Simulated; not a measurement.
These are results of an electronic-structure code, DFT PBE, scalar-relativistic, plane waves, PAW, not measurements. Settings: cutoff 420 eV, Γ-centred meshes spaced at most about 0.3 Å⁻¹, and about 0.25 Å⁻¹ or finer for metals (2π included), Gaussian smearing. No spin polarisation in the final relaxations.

These are static total energies at zero pressure.

Two relaxed structures of Ge2Sb2Se:

A.

```xyz
5
Lattice="4.0136 0.0000 0.0000 -2.0068 3.4758 0.0000 0.0000 0.0000 8.8984" Properties=species:S:1:pos:R:3 pbc="T T T"
Ge    0.0000    2.3172    1.6716
Ge    2.0068    1.1586    7.2268
Sb    0.0000    2.3172    5.5007
Sb    2.0068    1.1586    3.3977
Se    0.0000    0.0000    0.0000
```

B.

```xyz
5
Lattice="-2.7308 2.7308 4.3967 2.7308 -2.7308 4.3967 2.7308 2.7308 -4.3967" Properties=species:S:1:pos:R:3 pbc="T T T"
Ge    0.0000    2.7308    2.1983
Ge    2.7308    0.0000    2.1983
Sb    0.0000    0.0000    2.9277
Sb    0.0000    0.0000    5.8656
Se    0.0000    0.0000    0.0000
```

Problem. Which is lower in energy, and by how much?

Solution. A is lower, by 138 meV/atom. A has space group P-3m1 (No. 164), 24.8 Å³/atom and no gap on its mesh; B has space group I4/mmm (No. 139), 26.2 Å³/atom and no gap. Counting Ge or Sb atoms around Se (for each partner element, those within 1.25 times its shortest distance or 1.15 times the sum of covalent radii, where it is the nearest in units of that sum or under 1.3; the shortest distance is added where it exceeds 1.18 times the sum of covalent radii), A has Se 6 from 2.9 Å and B has Se 2. B holds Sb–Sb pairs (shortest 2.94 Å); in A the shortest Sb–Sb distance is 3.13 Å, near bonding range too. The denser one is the lower, and pressure would at first widen the difference. Even the lower one lies +0.10 eV/atom against the reference forms of the elements (uncorrected), so neither is stable at this level. Both come from invented guesses.

Spin–orbit coupling, which can matter for Sb, is left out. Cells relaxed within their symmetry can be saddle points.

Time and hardware: one of the runs behind this, the PBE cell relaxation (5 atoms in its input), took 3.6 min on one thread of Intel Xeon Platinum 8259CL (Skylake/Cascade Lake), with a peak memory of 0.66 GiB. The command was `dft run input.yaml --threads 1 --pin off --max-ram 2560MiB --backend cpu --events-out ev --progress --plain --runs-dir out`. The host was shared with other jobs. The program was a development build.
